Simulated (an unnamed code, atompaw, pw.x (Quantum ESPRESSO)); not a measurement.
## Equation-of-state test of one PAW (atompaw) potential (aluminium (Al))

```json
{
  "Element": "Al",
  "Generator": "atompaw 4.2.0.5",
  "Type": "PAW",
  "Functional": "PBEsol",
  "Relativity": "scalar-relativistic",
  "Frozen core": "[Ne]",
  "Valence charge": "3",
  "Reference configuration": "3s2 3p1",
  "Partial waves": "3s (bound): rc 2.30 bohr; 3s channel at 4.05 Ry: rc 2.75 bohr; 3p (bound): rc 2.75 bohr; 3p channel at 1.4 Ry: rc 2.75 bohr; 3d channel at -0.15 Ry: rc 2.75 bohr; 3d channel at 0.8 Ry: rc 2.75 bohr",
  "Local potential": "bessel scheme, radius 2.10 bohr",
  "Core correction": "smooth core density matched at 1.60 bohr",
  "Augmentation charge": "besselshape compensation charge, radius 2.10 bohr; PAW radius 2.75 bohr; waves and projectors: custom polynom2 7 10 vanderbiltortho"
}
```

Atomic tests: cutoffs needed: 8 Ry and 15 Ry (the cutoffs (Ry, on a coarse ladder) from which the occupation-weighted sum of valence levels, in a spherical-Bessel basis at the reference potential, stays within 10 and 1 mRy of its value at 400 Ry); ghost test: no extra level below or beside the all-electron valence levels (s, p, d, f tested) (spherical-Bessel basis up to 400 Ry, 20 bohr box); lowest eigenvalue of the overlap operator: 0.52 (s channel).

Crystal test: bcc Al in pw.x 7.5, no spin, 14³ k-points, Fermi–Dirac smearing 0.01 Ry, cutoffs 40/400 Ry. The reference is all-electron LAPW (unnamed code) with the same functional, mesh and smearing; V0 and B0 come from Birch–Murnaghan fits to the pressures at five volumes. Errors are pseudo minus all-electron; Δ is the rms difference of the E(V) curves that follow from these fits, minima aligned, over ±6 % about the mean V0. Mesh and smearing are coarse, so the numbers serve the comparison and aren't converged zero-temperature values; the lattice is a test structure that the element need not adopt.

| V (Å³/atom) | P all-electron (GPa) | P pseudo (GPa) |
| --- | --- | --- |
| 15.746 | 4.37 | 3.93 |
| 16.161 | 2.13 | 1.69 |
| 16.575 | 0.16 | -0.26 |
| 16.989 | -1.55 | -1.97 |
| 17.404 | -3.06 | -3.46 |

All-electron: a0 = 3.215 Å (V0 = 16.61 Å³/atom), B0 = 72.6 GPa.

Pseudopotential: mean pressure error (GPa): -0.42; a0 (Å): 3.209; a0 error (%): -0.19; B0 error (%): +2.2; Δ (meV/atom): 1.5. The largest radius (2.75 bohr) exceeds half the bond length (2.63 bohr), so the spheres overlap, which is one possible source of error among others.

Task: At the middle volume, how do free energy and pressure move when the wave cutoff is lowered (ecutrho held at 400 Ry)?

Result:

```csv
cutoff (Ry),shift of F (meV/atom),shift of P (GPa)
18,+12.7,-0.22
24,+3.6,-0.02
32,+1.4,-0.04
```

The run at the middle volume (104 k-points, 13 iterations) took about 8.5 s on one core of a shared host (AMD EPYC 9R45 96-Core Processor, 96 threads, 376 GiB, load 77).
